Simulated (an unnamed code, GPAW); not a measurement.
# A Sn chain with one Li atom in line: relaxation, then transmission at several levels

Wanted: T(E) of a Sn chain with one Li atom in line at a relaxed geometry in two programs, beside the unrelaxed structure.

Main program and level: GPAW 26.7.0 and the unnamed code; unnamed-code plane waves; relaxation of the junction with the lead ends held, in the first sound run; inputs show where later runs differ.

### 1. Set-up

The cell holds 13 atoms: 12 Sn and 1 Li. Cell: a = 9.000 Å, b = 9.000 Å, c = 35.774 Å, α = 90.0°, β = 90.0°, γ = 90.0°. Regions: left lead, 6 atoms (6 Sn); channel, 1 atom (1 Li); right lead, 6 atoms (6 Sn). Vacuum lies along a and b. The structure is stacked along c, and the current runs across the ab planes.

### 2. Relaxation

Transmission follows bond lengths closely, so the atoms between the held lead ends are relaxed first, from a slightly shaken start that lets symmetry break.

input.yaml reads:

```yaml
crystal:
  lattice:
    - [9.0, 0.0, 0.0]
    - [0.0, 9.0, 0.0]
    - [0.0, 0.0, 35.7736]
  atoms:
    - { symbol: Sn, position: [0.5, 0.5, 0.0384361652] }
    - { symbol: Sn, position: [0.5, 0.5, 0.1153084957] }
    - { symbol: Sn, position: [0.5, 0.5, 0.1921808261] }
    - { symbol: Sn, position: [0.5, 0.5, 0.2690531565] }
    - { symbol: Sn, position: [0.5060891885, 0.4897388936, 0.3467289263] }
    - { symbol: Sn, position: [0.5002321241, 0.5043941667, 0.4231212089] }
    - { symbol: Li, position: [0.5060908621, 0.5001058125, 0.4995670862] }
    - { symbol: Sn, position: [0.5019349497, 0.5014403562, 0.5769029345] }
    - { symbol: Sn, position: [0.4991756539, 0.5023981356, 0.6546651575] }
    - { symbol: Sn, position: [0.5, 0.5, 0.7309468435] }
    - { symbol: Sn, position: [0.5, 0.5, 0.8078191739] }
    - { symbol: Sn, position: [0.5, 0.5, 0.8846915043] }
    - { symbol: Sn, position: [0.5, 0.5, 0.9615638348] }
kpoints:
  mp_grid: { grid: [1, 1, 2] }
hamiltonian:
  xc: pbe
scf:
  occupations: { method: fermi_dirac, width: 0.1 }
relax:
  f_tol: 0.03
  max_steps: 80
  constraints: [{ sites: [0, 1, 2, 3, 9, 10, 11, 12] }]
```

Started as:

```sh
$ dft run input.yaml --threads 4 --pin off --max-ram 8192MiB --backend cpu --events-out ev --progress --plain --runs-dir out
```

Numbers of over 12 decimals in the logs are rounded to 6 here.

Log:

```text
Engine: dft, x86_64-unknown-linux-gnu
Pseudopotentials: kind: paw
Pseudopotential: Sn, paw, valence charge 14, recommended cutoff 420 eV (normal), Sn.paw
Pseudopotential: Li, paw, valence charge 3, recommended cutoff 420 eV (normal), Li.paw
Functional definition: PBE
  parameter kappa = 0.804
  parameter beta = 0.066725
  exchange = pbe_x(kappa = kappa, mu = beta*pi^2/3)
  correlation = pbe_c(beta = beta)
Crystal: 13 atoms, lattice volume = 2897.662 Å³
Basis set: ecut = 420 eV, 56611 PW (Γ), exchange–correlation on 128×128×480 points (8 copies of the dense FFT grid, shifted against one another)
Bands: 103, of which v1, the nominal top of the filled ones, is band 86 counted from 1 (85 counted from 0)
Symmetry: 1 space group operations
Space group: P1 (ITA 1), of the structure as read, at distance tolerance 1.4e-4 Å
k-points: 2
Non-local potential: Sn, projectors of the file, l = 0: 2, l = 1: 2, l = 2: 2, l = 3: 2
Non-local potential: Li, projectors of the file, l = 0: 3, l = 1: 2, l = 2: 1
PAW form: soft (Blöchl's): semilocal exchange-correlation on the pseudo side does not see the compensation charge
PAW one-centre angular grid: Sn, 590 points (default); XC on 64 Gauss nodes
PAW one-centre angular grid: Li, 110 points (default); XC on 64 Gauss nodes
Initial density: superposition of atomic densities (neutral atoms: chi_scale 0, normalization atom), corrected by the library's trained network
Initial wavefunctions: pseudopotential atomic-orbital guess
Functional: x = pbe(κ = 0.804, μ = 0.219515), c = pbe(β = 0.066725)
SCF iter   1: F=—  HF=-72479.012896 eV  |F-HF|=—  |Δ(HF+E_count)|=         —  Δρ=1.75e-3  dr2=5.67e-1  ethr=1.77e-3  ⟨swp⟩=7.0  Hψ=919  notcnv=0
preconditioner: auto → LDOS  [insulator: Δε(μ)=0.260 eV  Ē_g=5.094 eV  σ=0.100 eV  W_gap=0.51  n_scr=246 (ndim 8)  ℏωp=4.8 eV  f_vac=0.717  D(μ)=14.13/eV (n_scr^D=38)  ε∞_Penn≈1.9  β→1.0]
SCF iter   2: F=—  HF=-72478.972991 eV  |F-HF|=—  |Δ(HF+E_count)|=   3.99e-2  Δρ=7.02e-4  dr2=3.72e-2  ethr=3.32e-4  ⟨swp⟩=2.5  Hψ=298  notcnv=0
SCF iter   3: F=—  HF=-72478.974915 eV  |F-HF|=—  |Δ(HF+E_count)|=   1.92e-3  Δρ=2.95e-4  dr2=1.10e-2  ethr=2.18e-5  ⟨swp⟩=2.0  Hψ=386  notcnv=0
SCF iter   4: F=—  HF=-72478.974341 eV  |F-HF|=—  |Δ(HF+E_count)|=   5.74e-4  Δρ=1.28e-4  dr2=1.48e-3  ethr=6.45e-6  ⟨swp⟩=3.0  Hψ=364  notcnv=0
SCF iter   5: F=—  HF=-72478.974196 eV  |F-HF|=—  |Δ(HF+E_count)|=   1.45e-4  Δρ=6.29e-5  dr2=3.78e-4  ethr=8.68e-7  ⟨swp⟩=2.0  Hψ=375  notcnv=0
SCF iter   6: F=—  HF=-72478.974164 eV  |F-HF|=—  |Δ(HF+E_count)|=   3.26e-5  Δρ=2.87e-5  dr2=1.04e-4  ethr=2.21e-7  ⟨swp⟩=2.0  Hψ=375  notcnv=0
SCF iter   7: F=-72478.974152 eV  HF=-72478.974155 eV  |F-HF|=2.65e-6  |Δ(HF+E_count)|=   8.77e-6  Δρ=9.28e-6  dr2=5.79e-6  ethr=1.32e-8  ⟨swp⟩=4.0  Hψ=714  notcnv=0
SCF 1 converged in 7 iterations: F = -72478.974152 eV  dr2 = 5.79e-6
  greatest PAW one-centre occupation: 1.000 electrons in one spin orbital (limit 2), on the Li atom at site 6 (counted from 0), in its partial waves of l = 0
relax step   1: F+E_penalty+E_count = -72478.97415210 eV  Δ(F+E_penalty+E_count) = +0.000e0 eV  max|allowed force component| = 1.121e0 eV/Å  Δτ_max = 0.0000 Å  (7 SCF iters, dr2 threshold 2.25e-5 eV, accepted)
Initial density: handed on by an earlier stage of this run
Initial wavefunctions: those handed on with the density
iter 1 solved again at ethr=5.53e-4 eV; its pass at ethr=3.10e-3 eV (dr2=9.45e-1 eV) is discarded
SCF iter   1: F=—  HF=-72479.135376 eV  |F-HF|=—  |Δ(HF+E_count)|=         —  Δρ=1.93e-3  dr2=9.47e-1  ethr=5.53e-4  ⟨swp⟩=1.0  Hψ=883  notcnv=0
preconditioner: auto → LDOS  [insulator: Δε(μ)=0.331 eV  Ē_g=5.192 eV  σ=0.100 eV  W_gap=0.60  n_scr=246 (ndim 8)  ℏωp=4.8 eV  f_vac=0.710  D(μ)=12.28/eV (n_scr^D=36)  ε∞_Penn≈1.9  β→1.0]
SCF iter   2: F=—  HF=-72479.074852 eV  |F-HF|=—  |Δ(HF+E_count)|=   6.05e-2  Δρ=1.02e-3  dr2=2.67e-1  ethr=5.53e-4  ⟨swp⟩=3.0  Hψ=286  notcnv=0
SCF iter   3: F=—  HF=-72479.058085 eV  |F-HF|=—  |Δ(HF+E_count)|=   1.68e-2  Δρ=4.48e-4  dr2=4.23e-2  ethr=1.56e-4  ⟨swp⟩=2.0  Hψ=305  notcnv=0
SCF iter   4: F=—  HF=-72479.054638 eV  |F-HF|=—  |Δ(HF+E_count)|=   3.45e-3  Δρ=1.06e-4  dr2=3.36e-3  ethr=2.48e-5  ⟨swp⟩=1.0  Hψ=206  notcnv=0
SCF iter   5: F=—  HF=-72479.054573 eV  |F-HF|=—  |Δ(HF+E_count)|=   6.52e-5  Δρ=3.26e-5  dr2=1.14e-4  ethr=1.97e-6  ⟨swp⟩=2.0  Hψ=238  notcnv=0
SCF iter   6: F=-72479.054571 eV  HF=-72479.054575 eV  |F-HF|=4.20e-6  |Δ(HF+E_count)|=   1.72e-6  Δρ=1.10e-5  dr2=9.41e-6  ethr=4.59e-8  ⟨swp⟩=3.5  Hψ=692  notcnv=0
SCF 2 converged in 6 iterations: F = -72479.054571 eV  dr2 = 9.41e-6
relax step   2: F+E_penalty+E_count = -72479.05457077 eV  Δ(F+E_penalty+E_count) = -8.042e-2 eV  max|allowed force component| = 1.008e0 eV/Å  Δτ_max = 0.1673 Å  (6 SCF iters, dr2 threshold 7.85e-5 eV, accepted)
iter 1 solved again at ethr=1.84e-4 eV; its pass at ethr=3.10e-3 eV (dr2=3.14e-1 eV) is discarded
SCF iter   1: F=—  HF=-72479.161736 eV  |F-HF|=—  |Δ(HF+E_count)|=         —  Δρ=9.93e-4  dr2=3.10e-1  ethr=1.84e-4  ⟨swp⟩=1.0  Hψ=708  notcnv=0
preconditioner: auto → LDOS  [insulator: Δε(μ)=0.260 eV  Ē_g=5.142 eV  σ=0.100 eV  W_gap=0.51  n_scr=246 (ndim 8)  ℏωp=4.8 eV  f_vac=0.710  D(μ)=13.85/eV (n_scr^D=38)  ε∞_Penn≈1.9  β→1.0]
SCF iter   2: F=—  HF=-72479.154425 eV  |F-HF|=—  |Δ(HF+E_count)|=   7.31e-3  Δρ=5.76e-4  dr2=4.22e-2  ethr=1.81e-4  ⟨swp⟩=2.0  Hψ=306  notcnv=0
SCF iter   3: F=—  HF=-72479.150005 eV  |F-HF|=—  |Δ(HF+E_count)|=   4.42e-3  Δρ=2.54e-4  dr2=9.80e-3  ethr=2.47e-5  ⟨swp⟩=2.0  Hψ=364  notcnv=0
SCF iter   4: F=—  HF=-72479.148970 eV  |F-HF|=—  |Δ(HF+E_count)|=   1.03e-3  Δρ=6.50e-5  dr2=7.68e-4  ethr=5.73e-6  ⟨swp⟩=2.0  Hψ=228  notcnv=0
SCF iter   5: F=-72479.148943 eV  HF=-72479.148982 eV  |F-HF|=3.89e-5  |Δ(HF+E_count)|=   1.17e-5  Δρ=2.49e-5  dr2=5.81e-5  ethr=3.71e-8  ⟨swp⟩=4.0  Hψ=898  notcnv=0
SCF 3 converged in 5 iterations: F = -72479.148943 eV  dr2 = 5.81e-5
relax step   3: F+E_penalty+E_count = -72479.14894287 eV  Δ(F+E_penalty+E_count) = -9.437e-2 eV  max|allowed force component| = 2.197e-1 eV/Å  Δτ_max = 0.2000 Å  (5 SCF iters, dr2 threshold 6.35e-5 eV, accepted)
[...]
relax step   4: F+E_penalty+E_count = -72479.19583877 eV  Δ(F+E_penalty+E_count) = -4.690e-2 eV  max|allowed force component| = 1.412e-1 eV/Å  Δτ_max = 0.2000 Å  (6 SCF iters, dr2 threshold 3.02e-6 eV, accepted)
[...]
relax step   5: F+E_penalty+E_count = -72479.24100450 eV  Δ(F+E_penalty+E_count) = -4.517e-2 eV  max|allowed force component| = 2.148e-1 eV/Å  Δτ_max = 0.2000 Å  (7 SCF iters, dr2 threshold 1.25e-6 eV, accepted)
[...]
relax step   6: F+E_penalty+E_count = -72479.28246787 eV  Δ(F+E_penalty+E_count) = -4.146e-2 eV  max|allowed force component| = 2.321e-1 eV/Å  Δτ_max = 0.1954 Å  (5 SCF iters, dr2 threshold 1.91e-5 eV, accepted)
[...]
relax step   7: F+E_penalty+E_count = -72479.30885047 eV  Δ(F+E_penalty+E_count) = -2.638e-2 eV  max|allowed force component| = 2.053e-1 eV/Å  Δτ_max = 0.1952 Å  (5 SCF iters, dr2 threshold 5.39e-5 eV, accepted)
[...]
relax step   8: F+E_penalty+E_count = -72479.32619754 eV  Δ(F+E_penalty+E_count) = -1.735e-2 eV  max|allowed force component| = 6.564e-2 eV/Å  Δτ_max = 0.2000 Å  (5 SCF iters, dr2 threshold 3.30e-5 eV, accepted)
[...]
relax step   9: F+E_penalty+E_count = -72479.33045762 eV  Δ(F+E_penalty+E_count) = -4.260e-3 eV  max|allowed force component| = 5.027e-2 eV/Å  Δτ_max = 0.1575 Å  (8 SCF iters, accepted)
SCF iter   1: F=—  HF=-72479.333291 eV  |F-HF|=—  |Δ(HF+E_count)|=         —  Δρ=4.39e-4  dr2=3.16e-2  ethr=4.51e-5  ⟨swp⟩=3.5  Hψ=495  notcnv=0
preconditioner: auto → LDOS  [metal: Δε(μ)=0.255 eV  Ē_g=5.067 eV  σ=0.100 eV  W_gap=0.49  n_scr=246 (ndim 8)  ℏωp=4.8 eV  f_vac=0.707  D(μ)=13.57/eV (n_scr^D=38)  β→1.0]
SCF iter   2: F=—  HF=-72479.332153 eV  |F-HF|=—  |Δ(HF+E_count)|=   1.14e-3  Δρ=2.01e-4  dr2=2.91e-3  ethr=1.85e-5  ⟨swp⟩=2.0  Hψ=274  notcnv=0
SCF iter   3: F=—  HF=-72479.331917 eV  |F-HF|=—  |Δ(HF+E_count)|=   2.35e-4  Δρ=7.89e-5  dr2=4.01e-4  ethr=1.70e-6  ⟨swp⟩=2.0  Hψ=348  notcnv=0
SCF iter   4: F=—  HF=-72479.331862 eV  |F-HF|=—  |Δ(HF+E_count)|=   5.53e-5  Δρ=1.77e-5  dr2=2.30e-5  ethr=2.35e-7  ⟨swp⟩=2.0  Hψ=348  notcnv=0
SCF iter   5: F=—  HF=-72479.332024 eV  |F-HF|=—  |Δ(HF+E_count)|=   1.62e-4  Δρ=6.75e-6  dr2=2.89e-6  ethr=1.35e-8  ⟨swp⟩=2.0  Hψ=388  notcnv=0
SCF iter   6: F=—  HF=-72479.332024 eV  |F-HF|=—  |Δ(HF+E_count)|=   2.97e-7  Δρ=2.26e-6  dr2=3.21e-7  ethr=1.69e-9  ⟨swp⟩=2.0  Hψ=382  notcnv=0
SCF iter   7: F=-72479.332024 eV  HF=-72479.332024 eV  |F-HF|=1.20e-8  |Δ(HF+E_count)|=   1.32e-8  Δρ=7.17e-7  dr2=4.44e-8  ethr=5.85e-11  ⟨swp⟩=5.0  Hψ=756  notcnv=0
SCF 10 converged in 7 iterations: F = -72479.332024 eV  dr2 = 4.44e-8
relax step  10: F+E_penalty+E_count = -72479.33202418 eV  Δ(F+E_penalty+E_count) = -1.567e-3 eV  max|allowed force component| = 8.943e-3 eV/Å  Δτ_max = 0.0615 Å  (7 SCF iters, accepted)
SCF converged after 7 iterations
Free energy (F): -72479.332024 eV
Harris-Foulkes:  -72479.332024 eV  (|F-HF|=1.20e-8)
Internal energy: -72478.862482 eV  (E = F + TS)
E sigma→0 (E₀):  -72479.097253 eV
Entropy (-TS):   -0.469542 eV (-36.119 meV/atom)
Fermi energy:    -2.559350 eV
--- Per-component energies (eV) ---
  E_band       = -3262.239760
  E_kinetic    = 2238.584111
  E_local      = -34871.017127  (includes V_loc(G=0)·N_el)
  E_nonlocal   = -425.223011
  E_hartree    = 17592.059445
  E_xc         = -4582.642173
  E_vxc        = -1137.941577  (∫ρ·V_xc dr)
  E_paw        = -49640.364027  (= ΣΔE_a)
  E_vpaw       = -4250.764096  (= ΣTr[D̂ρ^β])
  E_aug_tail   = 0.000008  (compensation charges beyond the density's cutoff)
  E_ewald      = -2790.259708
  E_smearing   = -0.469542  (= −TS)
  E_closure    = 0.000000  (closes the sum)
  Σ components = -72479.332024   (vs F -72479.332024, Δ=0.00e0)
--- Forces (eV/Å), atoms counted from 1 ---
  atom   1  Sn     0.02689568    -0.01753909    -0.20292855
  atom   2  Sn     0.03067305    -0.04908278     0.07578989
  atom   3  Sn     0.03851932    -0.03793197    -0.01208069
  atom   4  Sn    -0.08211669     0.09590206     0.55317210
  atom   5  Sn    -0.00170564     0.00237650    -0.00760787
  atom   6  Sn    -0.00208885    -0.00256428     0.00040531
  atom   7  Li    -0.00356720     0.00312362     0.00435547
  atom   8  Sn     0.00013566    -0.00269113    -0.00717068
  atom   9  Sn     0.00066498    -0.00142071     0.00894283
  atom  10  Sn     0.11254735    -0.06510132    -0.55204624
  atom  11  Sn    -0.04505587     0.03132237     0.01042392
  atom  12  Sn    -0.05203009     0.01955283    -0.07386625
  atom  13  Sn    -0.02288266     0.02404669     0.20259548
  max |Σ_I F_I| component: 1.53e-5 eV/Å
--- Relaxed structure (10 steps of the walk, 10 accepted, 0 SCFs on fresh bases) ---
  F+E_penalty+E_count = -72479.33202418 eV   max|allowed force component| = 8.943e-3 eV/Å
  atoms:
    - { symbol: Sn, position: [0.5, 0.5, 0.0384361652] }
    - { symbol: Sn, position: [0.5, 0.5, 0.1153084957] }
    - { symbol: Sn, position: [0.5, 0.5, 0.192181] }
    - { symbol: Sn, position: [0.5, 0.5, 0.2690531565] }
    - { symbol: Sn, position: [0.567187, 0.396877, 0.343052] }
    - { symbol: Sn, position: [0.496994, 0.496060, 0.412215] }
    - { symbol: Li, position: [0.494544, 0.486584, 0.499773] }
    - { symbol: Sn, position: [0.500429, 0.492625, 0.587782] }
    - { symbol: Sn, position: [0.388378, 0.545339, 0.656691] }
    - { symbol: Sn, position: [0.5, 0.5, 0.7309468435] }
    - { symbol: Sn, position: [0.5, 0.5, 0.8078191739] }
    - { symbol: Sn, position: [0.5, 0.5, 0.8846915043] }
    - { symbol: Sn, position: [0.5, 0.5, 0.9615638348] }
```

Run time: 42 s. Hardware: 4 threads of Intel Xeon 6975P-C (Granite Rapids), shared host; peak memory 3.5 GiB; 2.7 min of CPU time.

Step by step:

| step | energy less that of the first step (eV) | largest force component (eV/Å) |
| --- | --- | --- |
| 1 | 0.0000 | 1.1210 |
| 2 | -0.0804 | 1.0078 |
| 3 | -0.1748 | 0.2197 |
| 4 | -0.2217 | 0.1412 |
| 5 | -0.2669 | 0.2148 |
| 6 | -0.3083 | 0.2321 |
| 7 | -0.3347 | 0.2054 |
| 8 | -0.3520 | 0.0656 |
| 9 | -0.3563 | 0.0503 |
| 10 | -0.3579 | 0.0089 |

The atoms that moved most (Å):

| atom | dx | dy | dz | length |
| --- | --- | --- | --- | --- |
| Sn9 | -0.997 | 0.386 | 0.072 | 1.072 |
| Sn5 | 0.550 | -0.836 | -0.132 | 1.009 |
| Sn6 | -0.029 | -0.075 | -0.390 | 0.398 |
| Sn8 | -0.014 | -0.079 | 0.389 | 0.397 |
| Li7 | -0.104 | -0.122 | 0.007 | 0.160 |

This step gave:

```yaml
free_energy: -72479.3320 eV
smearing_term_ts: 0.4695 eV
symmetry_operations: 1
```

The relaxation lowered the energy of the cell by 0.358 eV.

(Continued in part 2 of 4.)

[Logs are printed without paths, hosts, clocks, repeated set-up lines and the standing remarks that a program may print on its own settings, such as how far it seeks lower states.]

[Hosts, paths, dates, database ids (printed as entryN), source tags and the programs' standing remarks are cut or masked in the printed files.]
